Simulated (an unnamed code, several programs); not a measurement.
An ordered 8-atom cell of ZnHg3Te4 on the zincblende lattice (P-43m), relaxed with PBE in the unnamed code (plane waves, PAW): the symmetry is P-43m (No. 215, cubic); conventional cell a = 6.532 Å, 34.83 Å³ an atom. Zn is surrounded by 4 Te at 2.70 Å; Te is surrounded by 1 Zn at 2.70 Å and 3 Hg at 2.87 Å; Hg is surrounded by 4 Te at 2.87 Å. The cell was then scaled with its shape and fractional coordinates held, which makes it stiffer than a relaxed compression. No spin polarisation and no zero-point or thermal motion; the cell was built from a prototype and may be hypothetical.

```
V (Å³/atom)  E (meV/atom)
     32.745         16.12
     34.835          0.00
     35.880          3.31
     36.925         12.53
```

Q: Pass a cubic E = c₀ + c₁u + c₂u² + c₃u³, with u = V − 35.096 Å³, through these points.

A: c₀ = 0.20, c₁ = +1.615, c₂ = 3.136, c₃ = -0.1829 (meV and Å³).

Q: Where is the minimum, and what bulk modulus follows?

A: dE/du = 0 at u = -0.252, so V₀ = 34.84 Å³. B = V₀ d²E/dV² = 34.84 × (2c₂ + 6c₃u) = 34.84 × 6.549 = 228 meV/Å³, and 1 meV/Å³ is 0.16022 GPa: 37 GPa. A third-order Birch-Murnaghan fit to all five points gives 34.84 Å³ and 36 GPa.

Q: Predict the energy and the pressure at the withheld volume, 33.790 Å³.

A: With u = -1.306: E ≈ 3.85 meV and P = −dE/dV ≈ +1.20 GPa. The run gives 3.80 meV and, from its stress, +1.20 GPa.

Cost: 5 of the runs behind this (PBE single point; inputs of 8 atoms) took 7.1 to 7.8 s of wall time each (median 7.5 s), on 2 threads of Arm Neoverse V2. Launch command: `dft run input.yaml --threads 2 --pin off --max-ram 3686MiB --backend cpu --events-out ev --progress --plain --runs-dir out`. The hosts were shared, and the unnamed code was a development build.
